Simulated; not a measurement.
**GaSb**

```
CELL_PARAMETERS angstrom
4.37907 0.00000 0.00000
-2.18954 3.79239 0.00000
0.00000 0.00000 7.21965
ATOMIC_POSITIONS crystal
Ga 0.33333 0.66667 0.00098
Ga 0.66667 0.33333 0.50098
Sb 0.33333 0.66667 0.37502
Sb 0.66667 0.33333 0.87502
```

Atom numbers follow the list: Ga1, Ga2, Sb3, Sb4.

The cell was built from the wurtzite type and relaxed in the same program, and has space group P6_3mc; it needn't be a known or the stable phase.

Spin–orbit coupling is left out, though it moves levels of the heavy atoms by tenths of an eV or more.

Methods: DFT, PBE, all-electron LAPW, scalar-relativistic; DFT, PBE, PAW with the program's default frozen-core files, scalar-relativistic.

For LAPW: a Γ-centred 10×10×5 k mesh, Fermi–Dirac smearing of 0.05 eV, basis error target 1 meV/atom, no spin polarisation. PAW takes a cutoff of 420 eV at this cell. The runs share mesh, smearing and spin set-up. Values come from LAPW unless marked.

```json
{
 "Volume per atom": "29.97 Å³",
 "Pressure at this cell": "0.00 GPa"
}
```

Löwdin charges (with 0.08 e of the cell spilling out of the atomic basis, so their sizes and signs hang on that basis): what does the calculation give?

Ga1 -0.22, Sb3 0.26 e.

Density of states at the Fermi level (0.2 eV bin): what does the calculation give?

0.01 states/eV per cell.

Predict this quantity. Bader charges (from the PAW run).

Ga1 +0.33, Sb3 -0.33 e.

Give the computed value. Band gap.

None at this level of theory (metallic, semimetallic, or a small gap that the functional closes).

Time and hardware: of two timed runs behind this (inputs of 4 atoms), the shorter needed 84 s of wall time and the longer 3.3 min, on one thread of Arm Neoverse V1. Launch command: `dft run input.yaml --threads 1 --pin off --max-ram 3072MiB --backend cpu --events-out ev --progress --plain --runs-dir out`. The hosts were shared with other jobs. The program was a development build.
